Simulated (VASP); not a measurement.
# BN: GW band gap, scheme by scheme

BN, F-43m (no. 216), 2 atoms in the cell. PBE, GW; PAW potentials N_GW, B_GW (PBE set).

| GW scheme | Iterations | Frequency points | Quasiparticle gap on the mesh (eV) | Gap of the starting point on the mesh (eV) | Quasiparticle gap at the zone centre (eV) | Starting gap at the zone centre (eV) | Correction of the gap between the band edges on the mesh (eV) | Time (s) |
|---|---|---|---|---|---|---|---|---|
| evGW0 low-scaling | 4 | 12 | 6.18 | 4.43 | 11.20 | 8.75 | 1.76 | 212 |
| evGW0 | 4 | 96 | 6.22 | 4.43 | 11.24 | 8.75 | 1.79 | 23 |
| QSGW0 | 4 | 96 | 6.31 | 4.43 | 11.41 | 8.75 | 1.89 | 49 |
| COHSEX | 6 | 1 | 7.56 | 4.43 | 12.64 | 8.75 | 3.13 | 43 |

Limits: the gaps are those between levels on the mesh, so a band edge that lies off it isn't seen; row 3: the gap still moves in the last iteration; row 4: static COHSEX leaves out the dynamics of the screening and gives gaps that are too wide.

## Input of the first row

INCAR.step1:
```
  PREC = Accurate
  ENCUT = 500
  ISMEAR = 0
  SIGMA = 0.05
  LASPH = True
  LREAL = False
  GGA = PE
  ALGO = Normal
  EDIFF = 1E-8
  NELM = 150
  LWAVE = True
  LCHARG = False
  KPAR = 4
```

INCAR.step2, as INCAR.step1 but for:
```
- ALGO = Normal
- NELM = 150
+ ALGO = Exact
+ NELM = 1
+ ISTART = 1
+ NBANDS = 80
+ LOPTICS = True
```

INCAR.step3:
```
  PREC = Accurate
  ENCUT = 500
  ISMEAR = 0
  SIGMA = 0.05
  LASPH = True
  LREAL = False
  GGA = PE
  ALGO = EVGW0R
  NBANDS = 80
  NBANDSGW = 14
  ENCUTGW = 200
  NOMEGA = 12
  PRECFOCK = Fast
  ISTART = 1
  LWAVE = False
  LCHARG = False
  NELMGW = 4
  MAXMEM = 1800
  LFOCKSTD = True
```

KPOINTS:
```
k-points
0
Gamma
  4 4 4
```

POSCAR:
```
BN
1.0
    0.0000000000      1.8130010000      1.8130010000
    1.8130010000      0.0000000000      1.8130010000
    1.8130010000      1.8130010000      0.0000000000
N B
1 1
Direct
    0.2500000000      0.2500000000      0.2500000000
    0.0000000000      0.0000000000      0.0000000000
```

Commands (each step's output is kept before the next begins):
```
cat potpaw_PBE.64/N_GW/POTCAR potpaw_PBE.64/B_GW/POTCAR > POTCAR
cp INCAR.step1 INCAR
mpirun -np 4 vasp_std > vasp.out
cp INCAR.step2 INCAR
mpirun -np 4 vasp_std > vasp.out
cp INCAR.step3 INCAR
mpirun -np 4 vasp_std > vasp.out
```

Changes of the last row against the first:
```
(step 3)
- ALGO = EVGW0R
- NOMEGA = 12
- NELMGW = 4
- MAXMEM = 1800
- LFOCKSTD = True
+ ALGO = QPGW
+ NOMEGA = 1
+ NELMGW = 6
+ LOPTICS = True
+ LPEAD = True
+ KPAR = 4
```

VASP 6.6.1 took 212 s on 4 cores (Intel Xeon Platinum 8488C (Sapphire Rapids)), a shared host.
